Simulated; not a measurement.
**Notes on EuAl2Si2**

```
Eu Si Al
1.0
     6.09416    3.58684   -0.07994
    -2.05862    3.63401   -0.04697
    -0.02862   -0.11068    7.16364
Eu Si Al
2 4 4
Direct
  0.99703 0.02466 0.99249
  0.50839 0.52325 0.96996
  0.17042 0.48720 0.27201
  0.64228 0.01127 0.24676
  0.33515 0.97221 0.74616
  0.83578 0.51931 0.73423
  0.17059 0.51889 0.63273
  0.65523 0.04149 0.64300
  0.32092 0.98550 0.36445
  0.85077 0.47966 0.38752
```

Level: r2SCAN, with U = 4.02 eV and J = 0.98 eV on Eu f (all-electron-ortho-atomic projectors), collinear spin; 500 eV; 3×4×3 (shifted by 0.5, 0, 0.5 steps) mesh; cold occupations (width 0.1478 eV); the program, fixed geometry.

Magnetic state (reached from a saved solution, and it need not be the lowest): Eu1 up, Eu2 down.

Problem. Give the spin moments.

Solution. Eu1 +1.01, Eu2 -1.04 μB of spin moment in Bader basins; net size 0.07 μB a cell.

Problem. Which atom feels the largest force, and which way?

Solution. The largest is on Si5: 2.20 eV/Å, components (-1.43, 1.46, -0.82). It makes 119° with the line to a nearest neighbour, Al7 at 2.36 Å.

Problem. What does the stress say?

Solution. The pressure is 2.9 GPa (compression positive), so with the atoms held at these fractions the cell would first expand; the forces are large, so a full relaxation may end otherwise. The principal stresses 0.0, 3.4, 5.2 GPa differ, so its shape would change too.

Problem. What happens at the Fermi level?

Solution. It is a metal, with about 1.1 states/eV a cell as the mean within 0.25 eV of the Fermi level, mostly Si p (42 %), Eu d (20 %) and Al p (15 %).

Problem. Which element gives electrons and which takes them?

Solution. Bader charges in e: Eu +1.19 to +1.24, Al +1.66 to +1.85, Si -2.54 to -2.04. In the mean Al gives up most and Si takes most.

Origin: a strained cell with displaced atoms, so it need not be a known compound. Caveats: the k mesh is coarse if the cell is a metal; atoms or cell far from equilibrium.

Time and hardware: the run behind this (10 atoms in its input) took 96 s of wall time on 2 threads (processor not recorded). The program was a development build.
